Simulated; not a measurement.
Structure: a free-standing puckered monolayer of AsSb, at its r2SCAN minimum. The sheet's in-plane cell has a = 4.913 Å, b = 3.945 Å (γ = 90.0°), and its outermost atoms lie 2.75 Å apart along the normal. As has 1 As at 2.44 Å and 2 Sb at 2.68 Å; Sb has 2 As at 2.68 Å and 1 Sb at 2.87 Å.

```xyz
4
Lattice="4.9129 0.0000 0.0000 0.0000 3.9448 0.0000 0.0000 0.0000 28.6241" Properties=species:S:1:pos:R:3 pbc="T T F"
As    0.2381    0.0000   10.6982
Sb    2.0436    1.9724   10.8759
Sb    2.8693    1.9724    8.1241
As    4.6748    0.0000    8.3018
```
Periodic in the plane only; c spans the vacuum.

The questions ask for values computed with an electronic-structure code on this geometry. No spin polarisation and no zero-point or thermal motion; the cell was built from a prototype and may be hypothetical.

**Question.** What gap does r2SCAN give, and where are the band edges?

**Answer.** With r2SCAN the valence top lies at Γ–X (0.76 of the way from Γ) and the conduction bottom at Γ, 0.76 eV higher; the smallest vertical gap, at Γ–X (0.76 of the way from Γ), is 0.89 eV.

**Question.** What does LDA give for the gap (6×6×1 mesh)?

**Answer.** With LDA the gap is 0.52 eV and direct, at Γ–X (0.76 of the way from Γ). A second conduction valley, at Γ, lies only 4 meV higher, so their order isn't settled. The gap differs by -0.24 eV from r2SCAN's.

**Question.** What does PBE give for the gap (6×6×1 mesh)?

**Answer.** The PBE gap is indirect, 0.60 eV (Γ–X (0.80 of the way from Γ) to Γ), below the direct gap of 0.66 eV at Γ–X (0.80 of the way from Γ). The gap differs by -0.16 eV from r2SCAN's.

**Question.** What does PBE0 give for the gap (4×4×1 mesh)?

**Answer.** The PBE0 gap is direct at Γ–X (0.76 of the way from Γ): 1.52 eV. The gap differs by +0.76 eV from r2SCAN's.

**Question.** Estimate the gap with r2SCAN0 on 4×4×1.

**Answer.** The r2SCAN0 gap is indirect, 1.69 eV (Γ–X (0.76 of the way from Γ) to Γ), below the direct gap of 1.73 eV at Γ–X (0.76 of the way from Γ). A second conduction valley, at Γ–X (0.76 of the way from Γ), lies only 35 meV higher, so their order isn't settled. The gap differs by +0.93 eV from r2SCAN's.

**Question.** Order these levels by the gap that they give, smallest first.
A. LDA
B. HSE06
C. PBE
D. r2SCANh
E. r2SCAN
F. PBE0
G. r2SCAN0

**Answer.** A (0.52 eV), C (0.60 eV), E (0.76 eV), B (1.02 eV), D (1.11 eV), F (1.52 eV), G (1.69 eV).

No spin-orbit coupling is included; it can move band edges with weight on the heavy atoms by tenths of an eV.

Where an edge lies off the special points, it is a point of the mesh or the k point where a search put PBE's edge or least direct gap, reused for the other functionals, whose own edges may lie a little apart; PBE's own value is read along its path and can be a few hundredths of an eV high.

The meshes of the hybrids are coarse, so their gaps aren't converged to the digits shown.

Time and hardware: 9 timed runs behind this (inputs of 4 atoms) needed 10 to 90 s of wall time each (median 38 s), on 2 threads of AMD EPYC 7R13 (Zen 3), plus one NVIDIA H100 GPU for 6 of the runs. Among them: LDA single point, 10 s on 2 threads; r2SCAN single point, 22 s on 2 threads; r2SCAN relaxation, 34 s on one NVIDIA H100 GPU, with 2 threads; HSE06 single point, 67 s on one NVIDIA H100 GPU, with 2 threads; r2SCAN0 single point, 87 s on one NVIDIA H100 GPU, with 2 threads; r2SCANh single point, 90 s on one NVIDIA H100 GPU, with 2 threads. This isn't a like-for-like benchmark. The hosts were shared, so the times are rough. The program was a development build.
